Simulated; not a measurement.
InP in the wurtzite structure, relaxed with r2SCAN. Space group P6_3mc (No. 186), hexagonal; a = 4.170 Å, c = 6.845 Å in the conventional setting, 25.77 Å³ an atom. Around In lie 4 P at 2.56 Å; around P lie 4 In at 2.56 Å.

The axes x, y and z are those of this cell:
```xyz
4
Lattice="4.1703 0.0000 0.0000 -2.0851 3.6115 0.0000 0.0000 0.0000 6.8449" Properties=species:S:1:pos:R:3 pbc="T T T"
In    0.0000    2.4077    0.0017
In    2.0851    1.2038    3.4241
P     0.0000    2.4077    2.5651
P     2.0851    1.2038    5.9876
```

Unstrained: PBE gives a direct gap of 0.647 eV at Γ. With r2SCAN the gap is 1.096 eV and direct, at Γ. The HSE06 gap is direct at Γ: 1.418 eV. Meshes: PBE 12×12×4, r2SCAN 12×12×4, HSE06 6×6×4. Strains are changes of length per length. After each strain the atoms were relaxed again with r2SCAN within the symmetry that the strain leaves, so tilts or polar shifts that break it weren't tested; points keep the names that they have in the unstrained zone. These are computed values for a spin-unpolarised cell that may be hypothetical; none is a measurement.

**Question.** Apply isotropic -4.0 % on every length. How far does the gap move, against the unstrained cell?

**Answer.** PBE: the gap goes from 0.647 to 1.329 eV (+0.682 eV); with r2SCAN the top three valence levels at Γ, grouped 2+1 from the top over 108 meV, become 2+1 over 138 meV. r2SCAN: the gap goes from 1.096 to 1.822 eV (+0.726 eV). HSE06: the gap goes from 1.418 to 2.170 eV (+0.752 eV). The r2SCAN energy rises by 90.2 meV an atom.

**Question.** Estimate what uniaxial +3.0 % along z, other directions held does to the gap.

**Answer.** PBE: the gap goes from 0.647 to 0.380 eV (-0.267 eV); with r2SCAN the top three valence levels at Γ, grouped 2+1 from the top over 108 meV, become 2+1 over 277 meV. r2SCAN: the gap goes from 1.096 to 0.802 eV (-0.294 eV). HSE06: the gap goes from 1.418 to 1.116 eV (-0.302 eV). The r2SCAN energy rises by 9.5 meV an atom.

**Question.** Estimate what epitaxial +0.5 % in the xy plane, free normal strain -0.28 % does to the gap.

**Answer.** PBE: the gap goes from 0.647 to 0.629 eV (-0.018 eV); with r2SCAN the top three valence levels at Γ, grouped 2+1 from the top over 108 meV, become 2+1 over 60 meV. r2SCAN: the gap goes from 1.096 to 1.078 eV (-0.018 eV). HSE06: the gap goes from 1.418 to 1.398 eV (-0.020 eV). The r2SCAN energy rises by 0.6 meV an atom.

Spin-orbit coupling is left out, which matters wherever the heavy atoms make up the band edges.

The meshes of the hybrids are coarse, so their gaps aren't converged to the digits shown.

The splittings at Γ are without spin-orbit coupling, which regroups them where it is of like size or larger.

Wall-clock times with 4 atoms in the input: PBE single point (4 runs), 2.7 to 3.4 s each; r2SCAN single point (4 runs), 5.7 to 8.1 s each; HSE06 single point (4 runs), 82 to 90 s each. They ran on 2 threads (processor not recorded). Launch command: `dft run input.yaml --threads 2 --pin off --max-ram 2211MiB --backend cpu --events-out ev --progress --plain --runs-dir out`. Each time covers all that its run computed. The program was a development build.
